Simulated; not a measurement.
# Structure optimisation: manganese, omega (AlB2-type)

Theory: DFT, PBE, plane waves (420 eV) with PAW, scalar-relativistic.

k-point mesh 9×9×13, Fermi-Dirac smearing 0.05 eV, starting moments 3.00 ×3 μB. Cell and atoms relax.

Starting structure:

```xyz
3
Lattice="4.0493 0.0000 0.0000 -2.0247 3.5068 0.0000 0.0000 0.0000 2.4822" Properties=species:S:1:pos:R:3 pbc="T T T"
Mn    0.0000    0.0000    0.0000
Mn    0.0000    2.3379    1.2411
Mn    2.0247    1.1689    1.2411
```

Task: What cell does the relaxation end in?

Result: P6/mmm with a = 3.902 Å, c = 2.453 Å (c/a = 0.629); 10.78 Å³ per atom against 11.75 at the start (-8.2 %).

Task: How much energy does the relaxation gain?

Result: 58.6 meV per atom.

Path of the relaxation (the plane waves are chosen anew near the end, which can shift the energy a little):

```tsv
step	E − E(final) (meV/atom)	V (Å³/atom)	P (GPa)	max force (eV/Å)
0	58.58	11.750	-14.83	0.000
1	13.62	11.172	-8.18	0.000
2	10.49	10.454	9.31	0.000
3	-0.07	10.770	0.38	0.000
4	-0.28	10.783	-0.01	0.000
5	-0.28	10.782	0.00	0.000
6	0.00	10.782	0.01	0.000
```

Task: Which magnetic state does it end in?

Result: non-magnetic.

Timing: the PBE relaxation behind this (3 atoms in its input) needed 3.1 min (wall time) on one thread of Intel Xeon Platinum 8259CL (Skylake/Cascade Lake). The command was `dft run input.yaml --threads 1 --pin off --max-ram 3584MiB --backend cpu --events-out ev --progress --plain --runs-dir out`. The host was shared with other jobs. The program was a development build.
